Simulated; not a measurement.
# GeS₂ at a changed volume: Electric field gradients

The cell is a COD entry, relaxed with PBE at fixed cell and then changed (volume scaled by 0.94, ions relaxed).

Space group Fdd2 (No. 43); a = 11.4220, b = 21.8840, c = 6.7200 Å.

```
site  Wyckoff  site symmetry       x       y       z
 Ge1       8a            ..2  0.0000  0.0000  0.9919
 Ge3      16b              1  0.6190  0.8595  0.5143
  S7      16b              1  0.5452  0.4236  0.7860
 S11      16b              1  0.6676  0.5157  0.1576
 S15      16b              1  0.5566  0.3727  0.3241
```

One atom of each set is listed; the run and its k-mesh use a cell of 18 atoms with edges of 11.45, 6.63, 12.34 Å.

Computed with an electronic-structure code: DFT, PBE, plane waves and PAW, scalar-relativistic, 420 eV cutoff, Γ-centred 6×6×6 k-points, Fermi–Dirac smearing 0.02 eV.

V_zz is the principal component of the electric field gradient with the largest magnitude, η = (V_xx − V_yy)/V_zz and C_Q = eQV_zz/h.

⁷³Ge: I = 9/2, Q = -196.0 mb; S-33: I = 3/2, Q = -69.40 mb. Nuclear quadrupole moments: year-2017 set (Pyykkö).

Problem. Give the quadrupolar parameters of the distinct sites.

Solution. 

| site | atoms | first shell | V_zz (10²¹ V/m²) | η | C_Q (MHz) |
| --- | --- | --- | --- | --- | --- |
| Ge1 | 2 | 4 S at 2.23–2.24 Å | -2.15 | 0.12 | 10.2 |
| Ge3 | 4 | 4 S at 2.21–2.24 Å | -2.06 | 0.22 | 9.75 |
| S7 | 4 | 2 Ge at 2.23–2.24 Å, angle 98° | -18.51 | 0.35 | 31.1 |
| S11 | 4 | 2 Ge at 2.21–2.24 Å, angle 98° | -20.2 | 0.37 | 33.9 |
| S15 | 4 | 2 Ge at 2.21–2.22 Å, angle 99° | -18.86 | 0.30 | 31.6 |

At S7, S11 and S15 V_zz stands upright on the plane of its two bonds (within 3°) in each case.

The database positions were far from equilibrium, so the relaxed structure may not be the compound's real one.

The run behind this (18 atoms in its input) took 2.2 min of wall time on 4 threads of Intel Xeon Platinum 8488C (Sapphire Rapids), with a peak memory of 2.5 GiB. Launch command: `dft run input.yaml --threads 4 --pin off --max-ram 8192MiB --backend cpu --events-out ev --progress --plain --runs-dir out`. The host was shared, so the time is rough. The program was a development build.
